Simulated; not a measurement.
All numbers below come from an electronic-structure code, DFT PBE, scalar-relativistic, plane waves, PAW. All cells share a 420 eV cutoff and Γ-centred k meshes spaced at most about 0.3 Å⁻¹ (about 0.25 or finer for metals, 2π included). No spin polarisation.

Each guess is relaxed in cell and atoms at zero pressure, on a coarse mesh first where it starts far from rest and then on a converged one. The steps can't lower the symmetry of the start, but it can rise. Energies are static (0 K, no zero-point motion).

Two unrelaxed guesses for AlIn₃Sb₂:

A.

```
CELL_PARAMETERS angstrom
4.18566 2.41659 2.97196
-4.18566 2.41659 2.97196
0.00000 -4.83319 2.97196
ATOMIC_POSITIONS crystal
Al 0.50000 0.50000 0.50000
In 0.00000 0.50000 0.00000
In 0.00000 0.00000 0.50000
In 0.50000 0.00000 0.00000
Sb 0.77080 0.77080 0.77080
Sb 0.22920 0.22920 0.22920
```

B.

```
CELL_PARAMETERS angstrom
6.61202 0.00000 0.00000
-3.30601 5.72618 0.00000
0.00000 0.00000 3.88495
ATOMIC_POSITIONS crystal
Al 0.00000 0.00000 0.00000
In 0.50000 0.00000 0.50000
In 0.50000 0.50000 0.50000
In 0.00000 0.50000 0.50000
Sb 0.33333 0.66667 0.00000
Sb 0.66667 0.33333 0.00000
```

Problem. Which guess leads to the lower structure, and by how much?

Solution. B ends lower, by 221 meV/atom. A: R-3m at 30.1 Å³/atom → R-3m at 45.1 Å³/atom; B: P6/mmm at 24.5 Å³/atom → P6/mmm at 29.9 Å³/atom. Counting Sb atoms around Al and In (those within 1.25 times the shortest such distance or 1.15 times the sum of covalent radii; the shortest distance is added where it is long for a bond), the end of A has Al 2, In 2 and the end of B has Al 6 from 3.6 Å, In 4. End of A. Conventional cell: a = 10.589 Å, c = 8.353 Å. Al has 2 Sb at 2.56 Å; In has 2 Sb at 3.06 Å; Sb is surrounded by 1 Al at 2.56 Å, 3 In at 3.06 Å and 1 Sb at 3.23 Å. End of B. Conventional cell: a = 6.193 Å, c = 5.401 Å. Around Al lie 6 Sb at 3.58 Å and 12 In at 4.11 Å; In is surrounded by 4 In at 3.10 Å, 4 Sb at 3.24 Å and 4 Al at 4.11 Å; around Sb lie 6 In at 3.24 Å, 3 Al at 3.58 Å and 3 Sb at 3.58 Å.

Ends held by symmetry can be saddle points. Neither end is the lowest form computed: that has space group P-6m2 (No. 187) and lies 191 meV/atom below the better end. Even the lowest of the cells shown lies +0.36 eV/atom against the elements. These runs have no spin–orbit coupling, which can matter for Sb. Some types were kept out of the candidates beforehand, so the set may lack a known form.
